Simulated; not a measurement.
Computed with an electronic-structure code, DFT PBE, scalar-relativistic, plane waves, PAW. Settings: cutoff 420 eV, Γ-centred meshes spaced at most about 0.3 Å⁻¹, and about 0.25 Å⁻¹ or finer for metals (2π included), Gaussian smearing. No spin polarisation.

Temperature and zero-point effects are left out.

Two relaxed structures of GeSb2Te4:

A.

```cif
data_structure
_symmetry_space_group_name_H-M 'Fd-3m:1'
_symmetry_Int_Tables_number 227
_cell_length_a 12.7073
_cell_length_b 12.7073
_cell_length_c 12.7073
_cell_angle_alpha 90.000
_cell_angle_beta 90.000
_cell_angle_gamma 90.000
_cell_volume 2051.90
loop_
_atom_site_label
_atom_site_type_symbol
_atom_site_symmetry_multiplicity
_atom_site_Wyckoff_symbol
_atom_site_fract_x
_atom_site_fract_y
_atom_site_fract_z
_atom_site_occupancy
Ge1 Ge 8 a 0.25000 0.25000 0.25000 1
Sb1 Sb 16 d 0.12500 0.62500 0.12500 1
Te1 Te 32 e 0.11928 0.38072 0.11928 1
```

B.

```cif
data_structure
_symmetry_space_group_name_H-M 'I4/mmm'
_symmetry_Int_Tables_number 139
_cell_length_a 6.1330
_cell_length_b 6.1330
_cell_length_c 12.1392
_cell_angle_alpha 90.000
_cell_angle_beta 90.000
_cell_angle_gamma 90.000
_cell_volume 456.59
loop_
_atom_site_label
_atom_site_type_symbol
_atom_site_symmetry_multiplicity
_atom_site_Wyckoff_symbol
_atom_site_fract_x
_atom_site_fract_y
_atom_site_fract_z
_atom_site_occupancy
Ge1 Ge 2 a 0.00000 0.00000 0.00000 1
Sb1 Sb 4 d 0.50000 0.00000 0.25000 1
Te1 Te 4 e 0.50000 0.50000 0.25162 1
Te2 Te 4 c 0.50000 0.00000 0.00000 1
```

**Question.** Which is lower in energy, and by how much?

**Answer.** A is lower, by 42 meV/atom. A has the spinel type, space group Fd-3m (No. 227), 36.6 Å³/atom and a gap of 0.53 eV on its mesh; B has space group I4/mmm (No. 139), 32.6 Å³/atom and no gap. Counting all near atoms (for each partner element, those within 1.25 times its shortest distance or 1.15 times the sum of covalent radii, where it is the nearest in units of that sum or under 1.3; a slash parts the counts of unlike sites), A has Ge 4, Sb 6, Te 4 and B has Ge 6, Sb 6, Te 4/5. The lower one is the more open, so pressure narrows the difference. In A, Ge is surrounded by 4 Te at 2.88 Å; Sb has 6 Te at 3.11 Å; around Te lie 1 Ge at 2.88 Å and 3 Sb at 3.11 Å. In B, Ge has 6 Te at 3.02–3.07 Å; Sb has 6 Te at 3.03–3.07 Å; Te on a site of symmetry 4mm has 1 Ge at 3.02 Å and 4 Sb at 3.07 Å; 1 more site not described. Both come from invented guesses. The lowest form computed isn't among them: it has space group R-3m (No. 166), 32.4 Å³/atom and lies 92 meV/atom below the best shown.

Spin–orbit coupling, which can matter for Sb and Te, is left out. Kohn–Sham gaps at this level usually fall short of measured ones. The missing spin–orbit coupling can work the other way here. Cells relaxed within their symmetry can be saddle points. Some structure types and database cells were kept out of the candidates from the start, so a known form may be missing.

The spinel's advantage over B does not make it a likely form of GeSb2Te4, since both lie well above the R-3m structure, whose symmetry matches the known layered ground state. B is a rocksalt derivative with ordered cation vacancies. Its Te on the 4c site has vacancies on two opposite sides, so one Te 5p orbital has no cation to form a σ bond with. Such nearly non-bonding states lie high in energy and probably account for much of B's cost, and perhaps for its missing gap. In the spinel the vacancies are spread so that every Te keeps one Ge and three Sb neighbours, and no p orbital is left unused in this way. The price is Ge(II) in a regular tetrahedron, where its s² pair cannot become stereochemically active; the long Ge–Te contacts suggest weakened bonding. The metastable phase known from experiment is rocksalt-like with disordered cations and vacancies, so B's high energy counts against this particular ordering, not against the rocksalt phase as a whole.
